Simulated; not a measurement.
**Two states of NiCl$_{2}$**

```
Ni Cl
1.0
     5.70809    0.00000    0.00000
     0.00000    5.70809    0.00000
     0.00000    0.00000    3.75223
Ni Cl
2 4
Direct
  0.00000 0.00000 0.00000
  0.50000 0.50000 0.50000
  0.30400 0.30400 0.00000
  0.69600 0.69600 0.00000
  0.80400 0.19600 0.50000
  0.19600 0.80400 0.50000
```

The numbers come from plane-wave PAW DFT: PBE, with U_eff = 2.85 eV on Ni d (all-electron-ortho-atomic projectors), 420 eV, 4×4×6 Γ-centred k points, gaussian occupations (width 0.0599 eV). Nothing was relaxed.

State A: Ni1 up, Ni2 down (collinear spin). State B: Ni1 up, Ni2 up (collinear spin).

**Question.** Which state is lower, and how do they differ?

**Answer.** State A is lower by 23.7 meV an atom at zero smearing.

| state | free energy (meV/atom) | largest moment in a small sphere (μB) | net moment (μB/cell) | gap on mesh (eV) | pressure (GPa) | largest force (eV/Å) |
| --- | --- | --- | --- | --- | --- | --- |
| A | 0.0 | 1.57 | 0.00 | 1.60 | -2.0 | 0.10 |
| B | 23.7 | 1.63 | 4.00 | 1.17 | -1.5 | 0.10 |

Origin: a known structure type with other elements, at an estimated volume, so it need not be a known compound. Caveats: gaps of Fe, Co and Ni magnets come out low on these datasets.

Timing: of two timed runs behind this (inputs of 6 atoms), the shorter needed 42 s of wall time and the longer 50 s, on one thread (processor not recorded). The program was a development build.
